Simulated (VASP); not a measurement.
Crystal: MgSe.

```
CELL_PARAMETERS angstrom
0.00000 2.73627 2.73627
2.69824 0.00000 2.73627
2.69824 2.73627 0.00000
ATOMIC_POSITIONS crystal
Mg 0.00000 0.00000 0.00000
Se 0.50000 0.50000 0.50000
```

The cell was built by a generator and needn't be a form met in nature.

The cell isn't the ideal one: uniaxial_x strain -1.4%.

Base run:

```yaml
Program: VASP 6.6.1
Functional: PBE
Potentials_or_basis: VASP PAW PBE potentials, release 64 (Mg, Se)
Cutoff: 520 eV
k_mesh: 8 × 8 × 8
Occupations: fermi-dirac, width 0.02 eV
Spin: no spin polarisation
```

Its results: band gap on the k mesh 1.74 eV, indirect (least direct gap 2.59 eV); pressure 2.1 GPa.

Task: The run is repeated on the same cell with these changes: functional from PBE to r2SCAN; occupations from fermi-dirac, width 0.02 eV to gaussian, width 0.01 eV. What comes out?

Result: Band gap on the k mesh 2.39 eV, indirect (least direct gap 3.48 eV); pressure 0.6 GPa.

Caveats: the PAW data sets were made with another functional, which shifts forces and pressure a little (some runs).

A k mesh can miss the band edges.

Wall-clock times with 2 atoms in the input: PBE single point, 38 s; r2SCAN single point, 2.6 min. They ran on one MPI rank of Intel Xeon Platinum 8375C (Ice Lake). Launch command: `mpirun -np 1 vasp_std > vasp.out`. Each time covers all that its run computed. The hosts were shared with other jobs.
